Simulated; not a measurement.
System: LaS (rock salt type, first atom moved by 0.06 Å along [111]), 2 atoms in the cell.

```xyz
2
Lattice="0.0000 2.9400 2.9400 2.9400 0.0000 2.9400 2.9400 2.9400 0.0000" Properties=species:S:1:pos:R:3 pbc="T T T"
La    0.0346    0.0346    0.0346
S     2.9400    2.9400    2.9400
```

Code and potentials: built-in PAW hard set, 700 eV. Settings: k-mesh 4×4×4 Γ-centred; Fermi–Dirac smearing of 0.1 eV; no spin polarisation; no spin–orbit coupling. For HSE06: exchange singularity: Wigner-Seitz.

Plain PBE gives:

| Quantity | Value |
| --- | --- |
| Pressure | 0.34 GPa |

| atom | Fx (eV/Å) | Fy (eV/Å) | Fz (eV/Å) |
| --- | --- | --- | --- |
| La1 | -0.209 | -0.209 | -0.209 |
| S2 | 0.209 | 0.209 | 0.209 |

(1) What changes under HSE06?

Results:

(1) The pressure decreases by 1.082 GPa to -0.747 GPa; the forces move by 20 meV/Å (rms):

| atom | Fx (eV/Å) | Fy (eV/Å) | Fz (eV/Å) |
| --- | --- | --- | --- |
| La1 | -0.220 | -0.220 | -0.220 |
| S2 | 0.220 | 0.220 | 0.220 |

The stress includes the program's correction for the finite plane-wave basis.

The k-mesh is coarse, so these values belong to this mesh and can lie far from the converged ones. Potentials made with PBE were used with another functional (at least in: built-in PAW hard set, 700 eV (HSE06)).

Time and hardware: one of the runs behind this (2 atoms in its input), needed 4.1 s on one thread (processor not recorded). The command was `dft run input.yaml --threads 1`. The host was shared, so the time is rough. The program was a development build.
